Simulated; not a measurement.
Computed with an electronic-structure code, DFT PBE, scalar-relativistic, plane waves, PAW. All cells share a 420 eV cutoff and Γ-centred k meshes spaced at most about 0.3 Å⁻¹ (about 0.25 or finer for metals, 2π included). No spin polarisation.

Each guess is relaxed in cell and atoms at zero pressure, on a coarse mesh first where it starts far from rest and then on a converged one. The steps can't lower the symmetry of the start, but it can rise. Energies are static (0 K, no zero-point motion).

Two unrelaxed guesses for LaNb4O:

A.

```
La Nb O
1.0
     3.74453    0.00000    0.00000
     0.00000    3.74453    0.00000
     0.00000    0.00000    6.29131
La Nb O
1 4 1
Cartesian
  1.8723 1.8723 3.1457
  0.0000 0.0000 3.7857
  1.8723 1.8723 0.6403
  1.8723 1.8723 5.6510
  0.0000 0.0000 2.5056
  0.0000 0.0000 0.0000
```

B.

```
La Nb O
1.0
     4.95608    0.00000    0.00000
     0.00000    4.95608    0.00000
     0.00000    0.00000    4.74732
La Nb O
1 4 1
Direct
  0.50000 0.50000 0.00000
  0.00000 0.50000 0.76244
  0.50000 0.00000 0.76244
  0.00000 0.50000 0.23756
  0.50000 0.00000 0.23756
  0.00000 0.00000 0.00000
```

Question: Do they relax into the same structure? If not, which is lower?

Answer: No. B ends lower, by 146 meV/atom. A: P4/mmm at 14.7 Å³/atom → P4/mmm at 21.1 Å³/atom; B: P4/mmm at 19.4 Å³/atom → P4/mmm at 21.8 Å³/atom. Counting La or Nb atoms around O (for each partner element, those within 1.25 times its shortest distance or 1.15 times the sum of covalent radii, where it is the nearest in units of that sum or under 1.3), the end of A has O 2 and the end of B has O 4. End of A. Conventional cell: a = 3.773 Å, c = 8.879 Å. Around La lie 2 Nb at 3.05 Å, 8 Nb at 3.63 Å and 4 La at 3.77 Å; Nb on its first site has 1 O at 1.98 Å, 4 Nb at 2.73 Å and 4 La at 3.63 Å; around O lie 2 Nb at 1.98 Å and 8 Nb at 3.01 Å; 1 more site not described. End of B. Conventional cell: a = 3.730 Å, c = 9.415 Å. La is surrounded by 4 O at 2.64 Å, 4 La at 3.73 Å and 8 Nb at 3.88 Å; around Nb lie 5 Nb at 2.61–2.64 Å, 8 Nb at 3.71–3.73 Å, 2 La at 3.88 Å and 2 O at 3.88 Å; around O lie 4 La at 2.64 Å.

Ends held by symmetry can be saddle points. Even the lowest of the cells shown lies +0.11 eV/atom against the elements. A magnetic state wasn't ruled out in cells without spin, among them P4/mmm at 21.8 Å³/atom, P4/mmm at 21.1 Å³/atom. Some types were kept out of the candidates beforehand, so the set may lack a known form.
